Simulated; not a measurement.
A N vacancy in wurtzite AlN, 95 atoms, charge 0

All numbers come from an electronic-structure code (PAW, plane waves, no spin–orbit coupling) at the single k point (¼, ¼, ¼) without its symmetry partners. The atoms were relaxed with PBEsol in a fixed cell; other functionals are single points on those atoms unless said otherwise. The valence top and gap of the host come from its small cell on a dense mesh, with the band extrema sought between the mesh points, lined up by the mean potential, PBEsol gap 4.09 eV, HSE06 gap 5.54 eV.

Cell: a = 9.341 Å, b = 10.787 Å, c = 9.967 Å, α = 90.00°, β = 90.00°, γ = 90.00°.

Nearest atoms after relaxation, from the placed atom (for vacancies from the middle of the vacant sites): Al at 1.85 Å, Al at 1.85 Å, Al at 1.86 Å, Al at 1.91 Å, N at 3.00 Å, N at 3.03 Å, N at 3.04 Å, N at 3.04 Å.

Chemical potentials μ are those of reference phases of the elements at zero temperature by the same functional (the usual solids, diamond for C, grey Sn, and the molecules H2, N2, O2, F2, Cl2, Br2 and S8).

```csv
functional,E(defect) − E(host) − Σ nμ + q·E_VBM (eV),monopole (eV),alignment (eV),formation energy at E_F = VBM (eV),moment (μB),"wall time, shared host"
PBEsol,5.98,0.00,0.00,5.98,1.0,3.3 min on 8 threads of Neoverse-V2 (relaxation)
HSE06,6.24,0.00,0.00,6.24,1.0,11 min on 8 threads of Neoverse-V2
```

HSE06 one-electron levels near the gap (the ten most localised at most), from the host's valence top:

```csv
level (eV),spin,filling,atoms sharing it,element of the atom with most weight
-0.26,up,1.00,55.7,spread
-0.25,down,1.00,56.5,spread
0.22,up,1.00,15.8,Al
0.59,down,1.00,12.5,Al
3.59,up,1.00,10.6,Al
5.28,down,0.00,13.0,Al
5.31,up,0.00,14.0,Al
5.39,up,0.00,13.2,Al
5.41,down,0.00,12.9,Al
5.49,down,0.00,12.7,Al
```

All elements are taken at their own reference at once; growth conditions shift these energies, within the limits that competing phases set.

One k point and a cell of this size can leave errors of several tenths of an eV in such numbers.
